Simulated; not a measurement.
AlGaP2, ordered on the zincblende lattice (R3m) with 8 atoms a cell, relaxed with r2SCAN. The symmetry is R3m (No. 160, trigonal); conventional cell a = 3.865 Å, c = 37.861 Å, 20.41 Å³ an atom. Around Al lie 4 P at 2.37 Å; around Ga lie 4 P at 2.36–2.37 Å; around P lie 4 Al at 2.37 Å; around P lie 3 Al at 2.37 Å and 1 Ga at 2.37 Å; around P lie 4 Ga at 2.36 Å; around P lie 3 Ga at 2.37 Å and 1 Al at 2.37 Å.

3 runs of a plane-wave code on this cell differ in the functional (and in the settings that go with it). Levels are in eV from each run's valence top; v1 is the last filled band, c1 the first empty one.

Run A, mean stress +0.3 GPa (compression positive):
```
point     v4     v3     v2     v1    c1    c2
    Γ  -0.63  -0.01   0.00   0.00  3.55  3.76
    T  -0.41  -0.41  -0.09  -0.09  3.57  3.92
   H₂  -2.33  -2.32  -2.05  -2.00  4.07  4.34
    L  -2.11  -1.93  -1.46  -1.35  3.22  3.48
```

Run B, mean stress +1.9 GPa (compression positive):
```
point     v4     v3     v2     v1    c1    c2
    Γ  -0.57  -0.05   0.00   0.00  1.98  2.12
    T  -0.36  -0.36  -0.08  -0.08  1.99  2.32
   H₂  -2.14  -2.13  -1.87  -1.83  2.60  2.87
    L  -1.96  -1.79  -1.31  -1.22  1.82  2.07
```

Run C, mean stress 0.0 GPa (compression positive):
```
point     v4     v3     v2     v1    c1    c2
    Γ  -0.60  -0.05   0.00   0.00  2.37  2.60
    T  -0.39  -0.39  -0.08  -0.08  2.38  2.75
   H₂  -2.22  -2.21  -1.95  -1.91  2.93  3.21
    L  -2.02  -1.84  -1.38  -1.28  2.13  2.35
```

Task: Match the runs to PBE, r2SCAN, PBE0.

Result: A is PBE0, B is PBE, C is r2SCAN. In order of the gap: PBE 1.54, r2SCAN 1.83, PBE0 2.89 eV.

Note: simulated data, non-magnetic, for a generated structure that need not be the stable one.

The program warns that its thresholds are loose for a hybrid's stress.

Wall-clock times with 8 atoms in the input: PBE band structure, 19 s; r2SCAN single point, 22 s; r2SCAN relaxation, 74 s; PBE relaxation, 78 s; PBE0 single point, 3.1 min. They ran on 4 threads of Arm Neoverse V2. Launch command: `dft run input.yaml --threads 4 --pin off --max-ram 6451MiB --backend cpu --events-out ev --progress --plain --runs-dir out`. This isn't a like-for-like benchmark. The hosts were shared, so the times are rough. The program was a development build.
